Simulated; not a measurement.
Method: DFT PBE, scalar-relativistic, plane waves, PAW. Cutoff 420 eV, Γ-centred meshes of about 0.25 Å⁻¹ or finer for metals and 0.3 Å⁻¹ for insulators (2π included), Gaussian smearing. Collinear spin where magnetic atoms keep a moment.

A search over trial structures of NiWO₄ gave this relaxed cell. It has ferromagnetic moments up to 1.3 μB.

```
CELL_PARAMETERS angstrom
3.21278 -3.40153 0.00000
3.21278 3.40153 0.00000
0.00000 0.00000 2.97803
ATOMIC_POSITIONS crystal
Ni 0.50000 0.50000 0.50000
W 0.00000 0.00000 0.00000
O 0.29489 0.29489 0.00000
O 0.70511 0.70511 0.00000
O 0.19018 0.80981 0.50000
O 0.80981 0.19018 0.50000
```

Wave vectors count in units of this cell's reciprocal vectors.

Question: Is it a true minimum?

Answer: No. The phonons at Γ go imaginary, to 96i cm⁻¹ at q = (0.00, 0.00, 0.00). (Phonon run: 8×8×10 k mesh, Gaussian smearing of 0.10 eV.) With atoms moved at random and symmetry off, it falls by 15 meV/atom into Cmm2 (No. 35). Conventional cell: a = 6.315 Å, b = 6.855 Å, c = 3.100 Å. Around Ni lie 6 O at 2.01–2.10 Å; W has 4 O at 1.82–1.87 Å and 2 O at 2.28 Å; around O on its first site lie 1 W at 1.87 Å and 2 Ni at 2.01–2.07 Å; O on its second site has 1 W at 1.82 Å, 1 Ni at 2.10 Å and 1 W at 2.28 Å.

```cif
data_structure
_symmetry_space_group_name_H-M 'P 1'
_symmetry_Int_Tables_number 1
_cell_length_a 4.6602
_cell_length_b 4.6602
_cell_length_c 3.1004
_cell_angle_alpha 90.000
_cell_angle_beta 90.000
_cell_angle_gamma 94.696
_cell_volume 67.11
loop_
_atom_site_label
_atom_site_type_symbol
_atom_site_fract_x
_atom_site_fract_y
_atom_site_fract_z
_atom_site_occupancy
Ni1 Ni 0.00000 0.00000 0.48392 1
W1 W 0.50000 0.50000 0.09136 1
O1 O 0.79016 0.79016 0.97066 1
O2 O 0.20984 0.20984 0.97066 1
O3 O 0.30621 0.69379 0.49197 1
O4 O 0.69379 0.30621 0.49197 1
```

Spin–orbit coupling, which can matter for W, is left out. No Hubbard U is applied to the 3d shell of Ni. Phonons of metals hang on the k mesh and the smearing.

Wall-clock times, where recorded: PBE cell relaxation (2 runs, 6 atoms), 2.7 to 4.8 min each on 1 to 4 threads; PBE phonon run, 9.4 min on 3 threads. They ran on Arm Neoverse V1. Launch command of the longest: `dft run input.yaml --threads 3 --pin off --max-ram 7680MiB --backend cpu --events-out ev --progress --plain --runs-dir out`. The times give a sense of scale, and aren't a controlled comparison. The hosts were shared, so the times are rough. The program was a development build.
